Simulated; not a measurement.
Level of theory: DFT PBE, scalar-relativistic, plane waves, PAW. All cells share a 420 eV cutoff and Γ-centred k meshes spaced at most about 0.3 Å⁻¹ (about 0.25 or finer for metals, 2π included). No spin polarisation.

These are static total energies at zero pressure.

Task: Which of these relaxed structures of Hf₅Br is the lowest in energy?
A.

```
Hf Br
1.0
     5.45888    0.00000    0.00000
    -2.72944    4.72753    0.00000
     0.00000    0.00000    5.17034
Hf Br
5 1
Direct
  0.66499 0.00000 0.50000
  0.00000 0.66499 0.50000
  0.33501 0.33501 0.50000
  0.33333 0.66667 0.00000
  0.66667 0.33333 0.00000
  0.00000 0.00000 0.00000
```

B.

```
Hf Br
1.0
     0.00000    4.16139    4.16139
     4.16139    0.00000    4.16139
     4.16139    4.16139    0.00000
Hf Br
5 1
Direct
  0.37870 0.37870 0.86391
  0.86391 0.37870 0.37870
  0.75000 0.75000 0.75000
  0.37870 0.37870 0.37870
  0.37870 0.86391 0.37870
  0.00000 0.00000 0.00000
```

Result: A. The other, B, lies 0.35 eV/atom higher. Forms: A P-62m; B F-43m. Counting Hf atoms around Br (those within 1.25 times the shortest such distance or 1.15 times the sum of covalent radii, 1.27 where that leaves under three): A has Br 12; B has Br 16. Both come from invented guesses. Even the lowest of the cells shown lies +0.21 eV/atom against the elements.

These runs have no spin–orbit coupling, which can matter for Hf. A magnetic state wasn't ruled out in cells without spin, among them P-62m, F-43m. Cells relaxed within their symmetry can be saddle points. Some structure types and database cells were kept out of the candidates from the start, so a known form may be missing.
